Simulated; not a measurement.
The calculation used DFT PBE, scalar-relativistic, plane waves, PAW. All cells share a 420 eV cutoff and Γ-centred k meshes spaced at most about 0.3 Å⁻¹ (about 0.25 or finer for metals, 2π included). No spin polarisation.

Each guess is relaxed in cell and atoms at zero pressure, on a coarse mesh first where it starts far from rest and then on a converged one. The steps can't lower the symmetry of the start, but it can rise. Energies are static (0 K, no zero-point motion).

Two unrelaxed guesses for Be₂Cd₂O:

A.

```yaml
crystal:
  lattice:
    - [-1.94934, 1.94934, 4.76708]
    - [1.94934, -1.94934, 4.76708]
    - [1.94934, 1.94934, -4.76708]
  atoms:
    - { symbol: Be, position: [0.38734, 0.38734, 0.00000] }
    - { symbol: Be, position: [0.61266, 0.61266, 0.00000] }
    - { symbol: Cd, position: [0.75000, 0.25000, 0.50000] }
    - { symbol: Cd, position: [0.25000, 0.75000, 0.50000] }
    - { symbol: O, position: [0.00000, 0.00000, 0.00000] }
```

B.

```yaml
crystal:
  lattice:
    - [4.24891, 0.00000, 0.00000]
    - [-2.12446, 3.67967, 0.00000]
    - [0.00000, 0.00000, 5.12672]
  atoms:
    - { symbol: Be, position: [0.33333, 0.66667, 0.00000] }
    - { symbol: Be, position: [0.00000, 0.00000, 0.50000] }
    - { symbol: Cd, position: [0.66667, 0.33333, 0.50000] }
    - { symbol: Cd, position: [0.66667, 0.33333, 0.00000] }
    - { symbol: O, position: [0.33333, 0.66667, 0.50000] }
```

Problem. Which guess leads to the lower structure, and by how much?

Solution. A ends lower, by 1.07 eV/atom. A: I4/mmm at 14.5 Å³/atom → I4/mmm at 21.7 Å³/atom; B: P-6m2 at 16.0 Å³/atom → P-6m2 at 17.8 Å³/atom. The shortest distance is 1.45 Å (Be–O) in the end of A and 2.40 Å (Be–Cd, Be–O and Cd–O) in the end of B. End of A. Conventional cell: a = 4.751 Å, c = 9.626 Å. Be has 1 O at 1.45 Å and 4 Cd at 2.56 Å; Cd is surrounded by 4 Be at 2.56 Å, 4 Cd at 3.36 Å and 4 O at 3.38 Å; around O lie 2 Be at 1.45 Å and 8 Cd at 3.38 Å. End of B. Conventional cell: a = 4.164 Å, c = 5.941 Å. Be on its first site is surrounded by 3 Cd at 2.40 Å and 2 O at 2.97 Å; Cd on its first site is surrounded by 3 Be at 2.40 Å, 3 O at 2.40 Å and 2 Cd at 2.97 Å; O has 3 Cd at 2.40 Å, 3 Be at 2.40 Å and 2 Be at 2.97 Å; 2 more sites not described.

Ends held by symmetry can be saddle points. Neither end is the lowest form computed: that has space group I4/mmm (No. 139) and lies 130 meV/atom below the better end. Some candidate types were left out of the draw beforehand, so a known form may be missing.
